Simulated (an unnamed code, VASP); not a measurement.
TiS2 in VASP and in the unnamed code

```xyz
3
Lattice="3.2401 0.0000 0.0000 -1.6200 2.9537 0.0000 0.0000 0.0000 5.7387" Properties=species:S:1:pos:R:3 pbc="T T T"
Ti    0.0000    0.0000    0.0000
S     0.0000    1.9499    1.4387
S     1.6200    1.0037    4.3000
```

Change from the starting cell: uniaxial_x strain -5.0%.

Alike in both runs: task single point; functional r2SCAN; k mesh 12 × 12 × 4; occupations fermi-dirac, width 0.02 eV; no spin polarisation.

|  | VASP | unnamed code |
| --- | --- | --- |
| version | VASP 6.6.1 | unnamed code |
| potentials or method | VASP PAW PBE potentials, release 64 (Ti_sv, S) | plane waves, PAW |
| plane-wave cutoff (eV) | 520 | 500 |
| valence electrons in the cell | 24 | 24 |

The unnamed code gave:

| Property | Result |
| --- | --- |
| pressure (GPa) | 4.6 |
| largest component of the traceless stress (GPa) | 4.96 |
| rms of the force components (eV/Å) | 0.026 |

Q: Estimate VASP's values.

A: Pressure (GPa): 4.8; largest component of the traceless stress (GPa): 5.00; rms of the force components (eV/Å): 0.020.

Atom by atom the forces differ by 0.006 eV/Å (rms over components). The functional is the same, so the differences come from potentials, cutoffs and numerics.

Caveats: the PAW data sets were made with another functional, which shifts forces and pressure a little (VASP).
